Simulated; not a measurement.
# Polymorphs of Ga2BSb3

Theory: DFT PBE, scalar-relativistic, plane waves, PAW. All cells share a 420 eV cutoff and Γ-centred k meshes spaced at most about 0.3 Å⁻¹ (about 0.25 or finer for metals, 2π included). No spin polarisation.

The zero of energy is the elements' standard structures at the same level; no fitted shifts are applied.

Temperature and zero-point effects are left out. Only the structures computed here compete, so a lower one can exist. The k mesh leaves some 4 meV/atom of noise in the energy of each metallic cell. Weakly bound directions are ill-defined at this level, which has no dispersion term (P4/mmm at 25.3 Å³/atom), and this can change margins and order among such cells. Spin–orbit coupling, which can matter for Sb, is left out.

Invented guesses were relaxed alike, and ends that match in structure were merged. ΔE counts from the first row. Coordination counts Sb atoms around B and Ga (those within 1.25 times the shortest such distance or 1.15 times the sum of covalent radii; a plus sign parts nearer from farther groups; the shortest distance is added where it is long for a bond). The ends were matched against large subsets of the Crystallography Open Database and the Materials Project, so a missing match doesn't prove that a structure is unreported.

| # | reached from | type and space group | atoms | Å³/atom | coordination | ΔE (meV/atom) | gap on mesh (eV) | in databases |
| --- | --- | --- | --- | --- | --- | --- | --- | --- |
| 1 | Ga and B ordered on zinc blende sites | I-4m2 (No. 119) | 6 | 25.7 | Ga 4, B 4 | 0 | 0.00 | no match |
| 2 | Ga and B ordered on zinc blende sites | P3m1 (No. 156) | 6 | 25.9 | Ga 4, B 1+3 | 19 | 0.00 | no match |
| 3 | random cell | P4/mmm (No. 123) | 6 | 25.3 | Ga 4+4 from 3.2 Å, B 2 | 409 | 0.00 | no match |
| 4 | Sn2Pd3Au type (P-3m1), changed on relaxing | P6/mmm (No. 191) | 6 | 21.5 | Ga 2+3, B 2+6 from 2.8 Å | 413 | 0.00 | no match |
| 5 | La2Al3Ge type (P-6m2) | P-6m2 (No. 187) | 6 | 22.6 | Ga 9 from 3.3 Å, B 5 from 3.0 Å | 537 | 0.00 | no match |
| 6 | random cell | P6/mmm (No. 191) | 6 | 28.3 | Ga 6 from 3.1 Å, B 6 from 3.1 Å | 740 | 0.00 | no match |
| 7 | random cell | P4/mmm (No. 123) | 6 | 27.8 | Ga 2+4, B 2 from 2.8 Å | 804 | 0.00 | no match |
| 8 | TbB2Rh3 type (P6/mmm) | P6/mmm (No. 191) | 6 | 27.3 | Ga 6, B 12 from 4.0 Å | 858 | 0.00 | no match |
| 9 | random cell | P6/mmm (No. 191) | 6 | 37.4 | Ga 3, B 6+12 from 4.7 Å | 1043 | 0.00 | no match |

The lowest: Space group I-4m2 (No. 119), tetragonal, a = 4.141 Å, c = 18.011 Å. Around Ga lie 4 Sb at 2.63–2.64 Å; B is surrounded by 4 Sb at 2.41 Å; Sb on a site of symmetry 2mm has 2 B at 2.41 Å and 2 Ga at 2.64 Å; around Sb on a site of symmetry -4m2 lie 4 Ga at 2.63 Å. Its energy over the elements is +0.14 eV/atom. The separate elements lie lower, so it is unstable against them. An observed structure of this formula, if there is one, may be missing.

```
CELL_PARAMETERS angstrom
-2.07032 2.07032 9.00547
2.07032 -2.07032 9.00547
2.07032 2.07032 -9.00547
ATOMIC_POSITIONS crystal
Ga 0.84010 0.84010 0.00000
Ga 0.15990 0.15990 0.00000
B 0.50000 0.50000 0.00000
Sb 0.43102 0.93102 0.50000
Sb 0.06898 0.56898 0.50000
Sb 0.75000 0.25000 0.50000
```

The second: Space group P3m1 (No. 156), trigonal, a = 4.171 Å, c = 10.334 Å. Around Ga on its first site lie 4 Sb at 2.61–2.68 Å; Ga on its second site has 4 Sb at 2.61–2.66 Å; B has 1 Sb at 2.29 Å and 3 Sb at 2.50 Å; around Sb on its first site lie 3 B at 2.50 Å and 1 Ga at 2.68 Å; 2 more sites not described. Counting Sb atoms around B and Ga, the first has Ga 4, B 4 and the second has Ga 4, B 1+3. Shaken at random and relaxed again, row 2 came back. Cells without such a test can be saddle points. Some structure types and database cells were kept out of the candidates from the start, so a known form may be missing.
